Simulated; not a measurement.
Theory: DFT PBE, scalar-relativistic, plane waves, PAW. All cells share a 420 eV cutoff and Γ-centred k meshes spaced at most about 0.3 Å⁻¹ (about 0.25 or finer for metals, 2π included). No spin polarisation.

These are static total energies at zero pressure.

Two forms of Be3CdSe were relaxed alike.

A.

Space group P-6m2 (No. 187). a = 4.199 Å, b = 4.199 Å, c = 4.847 Å, α = 90.00°, β = 90.00°, γ = 120.00°
```csv
atom,site,symmetry,x,y,z
Be,2h,3m.,0.3333,0.6667,0.7502
Be,1b,-6m2,0.0000,0.0000,0.5000
Cd,1a,-6m2,0.0000,0.0000,0.0000
Se,1f,-6m2,0.6667,0.3333,0.5000
```

B.

Space group P6/mmm (No. 191). a = 4.744 Å, b = 4.744 Å, c = 5.349 Å, α = 90.00°, β = 90.00°, γ = 120.00°
| atom | site | symmetry | x | y | z |
| --- | --- | --- | --- | --- | --- |
| Be | 3g | mmm | 0.5000 | 0.0000 | 0.5000 |
| Cd | 1b | 6/mmm | 0.0000 | 0.0000 | 0.5000 |
| Se | 1a | 6/mmm | 0.0000 | 0.0000 | 0.0000 |

**Question.** Which form is favoured at zero pressure, and by what margin per atom?

**Answer.** A is lower, by 201 meV/atom. A has space group P-6m2 (No. 187), 14.8 Å³/atom and no gap on its mesh; B has space group P6/mmm (No. 191), 20.8 Å³/atom and no gap. Counting Be or Cd atoms around Se (for each partner element, those within 1.25 times its shortest distance or 1.15 times the sum of covalent radii, where it is the nearest in units of that sum or under 1.3), A has Se 15 and B has Se 2. The denser one is the lower, and pressure would at first widen the difference. Even the lower one lies +0.52 eV/atom against the reference forms of the elements (uncorrected), so neither is stable at this level. Both come from invented guesses. The lowest form computed isn't among them: it has space group P4mm (No. 99), 14.6 Å³/atom and lies 141 meV/atom below the best shown.

Cells relaxed within their symmetry can be saddle points. Some structure types and database cells were kept out of the candidates from the start, so a known form may be missing.
